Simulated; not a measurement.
# NaFeAs: the cost of one run

Program: an electronic-structure code. Level of theory: DFT PBE, scalar-relativistic, plane waves, PAW. These are calculated values, not measurements.

**1. The starting structure**

Symmetry: P4/nmm, No. 129, tetragonal system. Conventional cell: a = 3.785 Å, b = 3.785 Å, c = 7.455 Å, α = 90.00°, β = 90.00°, γ = 90.00°. Na (site symmetry 4mm) is surrounded by 5 As at 2.92 to 3.35 Å and 4 Fe at 3.25 Å. Around Fe (site symmetry -4m2) lie 4 As at 2.40 Å and 4 Fe at 2.68 Å. Around As (site symmetry 4mm) lie 4 Fe at 2.40 Å and 5 Na at 2.92 to 3.35 Å.

As a file:

```xyz
6
Lattice="3.7850 0.0000 0.0000 0.0000 3.7850 0.0000 0.0000 0.0000 7.4553" Properties=species:S:1:pos:R:3 pbc="T T T"
Na    0.0000    1.8925    2.6367
Na    1.8925    0.0000    4.8187
Fe    0.0000    0.0000    0.0000
Fe    1.8925    1.8925    0.0000
As    1.8925    0.0000    1.4705
As    0.0000    1.8925    5.9848
```

An earlier run at PBE left this cell at 17.802 Å³/atom and 0.01 GPa (10×10×6 mesh).

**2. Antiferromagnetic, in the cell as typed**

The input, input.yaml:

```yaml
crystal:
  lattice:
    - [3.7850443847, 0.0, 0.0]
    - [0.0, 3.7850443847, 0.0]
    - [0.0, 0.0, 7.4553214611]
  atoms:
    - { symbol: Na, position: [0.0, 0.5, 0.3536628373] }
    - { symbol: Na, position: [0.5, 0.0, 0.6463371627] }
    - { symbol: Fe, position: [0.0, 0.0, 0.0], spin: 2.5 }
    - { symbol: Fe, position: [0.5, 0.5, 0.0], spin: -2.5 }
    - { symbol: As, position: [0.5, 0.0, 0.1972463398] }
    - { symbol: As, position: [0.0, 0.5, 0.8027536602] }
basis:
  ecutwfc: 420
  ecutrho_ratio: 4
kpoints:
  mp_grid: { grid: [10, 10, 6] }
hamiltonian:
  xc: pbe
scf:
  occupations: { method: gaussian, width: 0.05 }
  lower_state_search: "off"
output:
  forces: true
  stress: true
  eigenvalues: true
  populations: true
magnetization:
  spin_polarized: true
```

Launch:

```bash
> dft run input.yaml --threads 4 --pin off --max-ram 10240MiB --backend cpu --events-out ev --progress --plain --runs-dir out
```

**Question.** How long does this run take on 4 threads of Arm Neoverse N1, shared host, and how much memory does it need?

About 84 s, with a peak of 0.88 GiB.
